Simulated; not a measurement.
input.yaml

```yaml
crystal:
  lattice:
    - [0.0, 3.8756548433, 3.8756548433]
    - [3.8756548433, 0.0, 3.8756548433]
    - [3.8756548433, 3.8756548433, 0.0]
  atoms:
    - { symbol: Na, position: [0.125, 0.125, 0.125] }
    - { symbol: Na, position: [0.875, 0.875, 0.875] }
hamiltonian:
  xc: revpbe
  pseudopotentials:
    kind: paw
    paw:
      Na: "pseudopotentials/Na.paw"
basis:
  ecutwfc: 420
  fft_grid_basis: typed
kpoints:
  mp_grid: { grid: [12, 12, 12], shift: [0, 0, 0] }
magnetization:
  spin_polarized: false
scf:
  occupations: { method: fermi_dirac, width: 0.1 }
```

Output

```
Engine: dft, aarch64-unknown-linux-gnu
Pseudopotentials: kind: paw
Pseudopotential: Na, paw, valence charge 9, recommended cutoff 420 eV (normal) 
Functional definition: revPBE
  parameter kappa = 1.245
  parameter beta = 0.06672455060314922
  exchange = pbe_x(kappa = kappa, mu = beta*pi^2/3)
  correlation = pbe_c(beta = beta)
Crystal: 2 atoms, lattice volume = 116.430 Å³
Basis set: ecut = 420 eV, 2229 PW (Γ)
Bands: 13, of which v1, the nominal top of the filled ones, is band 9 counted from 1 (8 counted from 0)
Symmetry: 48 space group operations
Space group: Fd-3m (ITA 227), of the structure as read, at distance tolerance 4.9e-5 Å
k-points: 72 of 1728
Non-local potential: Na, projectors of the file, l = 0: 3, l = 1: 2, l = 2: 1
PAW form: soft (Blöchl's): semilocal exchange-correlation on the pseudo side does not see the compensation charge
PAW frozen core: Na, regenerated for the run's functional, and the local potential with it (the file was generated under x = pbe(κ = 0.804, μ = 0.2195149727645171), c = pbe(β = 0.06672455060314922))
PAW one-centre angular grid: Na, 110 points (default); XC on 64 Gauss nodes
Initial density: superposition of atomic densities (neutral atoms: chi_scale 0, normalization atom), corrected by the library's trained network
Initial wavefunctions: pseudopotential atomic-orbital guess
Functional: x = revpbe(κ = 1.245, μ = 0.2195149727645171), c = pbe(β = 0.06672455060314922)
SCF iter   1: F=—  HF=-2976.107469 eV  |F-HF|=—  |Δ(HF+E_count)|=         —  Δρ=1.55e-3  dr2=1.41e-3  ethr=1.77e-3  ⟨swp⟩=4.2  Hψ=4561  notcnv=0
SCF iter   2: F=—  HF=-2976.106398 eV  |F-HF|=—  |Δ(HF+E_count)|=   1.07e-3  Δρ=3.82e-4  dr2=1.87e-4  ethr=7.84e-6  ⟨swp⟩=2.0  Hψ=2152  notcnv=0
SCF iter   3: F=—  HF=-2976.106646 eV  |F-HF|=—  |Δ(HF+E_count)|=   2.48e-4  Δρ=1.71e-4  dr2=7.38e-5  ethr=1.04e-6  ⟨swp⟩=3.0  Hψ=1656  notcnv=0
SCF iter   4: F=—  HF=-2976.106720 eV  |F-HF|=—  |Δ(HF+E_count)|=   7.40e-5  Δρ=6.15e-5  dr2=1.46e-5  ethr=4.10e-7  ⟨swp⟩=2.0  Hψ=1050  notcnv=0
SCF iter   5: F=—  HF=-2976.106721 eV  |F-HF|=—  |Δ(HF+E_count)|=   1.09e-6  Δρ=2.03e-5  dr2=6.92e-7  ethr=8.12e-8  ⟨swp⟩=2.0  Hψ=1016  notcnv=0
SCF iter   6: F=-2976.106723 eV  HF=-2976.106723 eV  |F-HF|=9.10e-8  |Δ(HF+E_count)|=   1.31e-6  Δρ=4.39e-6  dr2=2.99e-8  ethr=5.56e-10  ⟨swp⟩=1.0  Hψ=2853  notcnv=0
SCF 1 converged in 6 iterations: F = -2976.106723 eV  dr2 = 2.99e-8
SCF converged after 6 iterations
Free energy (F): -2976.106723 eV
Harris-Foulkes:  -2976.106723 eV  (|F-HF|=9.10e-8)
Internal energy: -2976.069337 eV  (E = F + TS)
E sigma→0 (E₀):  -2976.088030 eV
Entropy (-TS):   -0.037386 eV (-18.693 meV/atom)
Fermi energy:    0.245667 eV
--- Per-component energies (eV) ---
  E_band       = -517.238041
  E_kinetic    = 239.629547
  E_local      = -3247.597089  (includes V_loc(G=0)·N_el)
  E_nonlocal   = 229.745490
  E_hartree    = 1218.802234
  E_xc         = -76.400435
  E_vxc        = -97.541377  (∫ρ·V_xc dr)
  E_paw        = -529.639398  (= ΣΔE_a)
  E_vpaw       = -79.075122  (= ΣTr[D̂ρ^β])
  E_aug_tail   = -0.000072  (compensation charges beyond the density's cutoff)
  E_ewald      = -810.573542
  E_core_change = -0.036072  (= ΣΔE_core)
  E_smearing   = -0.037386  (= −TS)
  E_closure    = -0.000000  (closes the sum)
  Σ components = -2976.106723   (vs F -2976.106723, Δ=0.00e0)
```

Time and hardware: the run behind this (2 atoms in its input) took 2 s on 2 threads of Arm Neoverse V2. The host was shared, and the program was a development build.
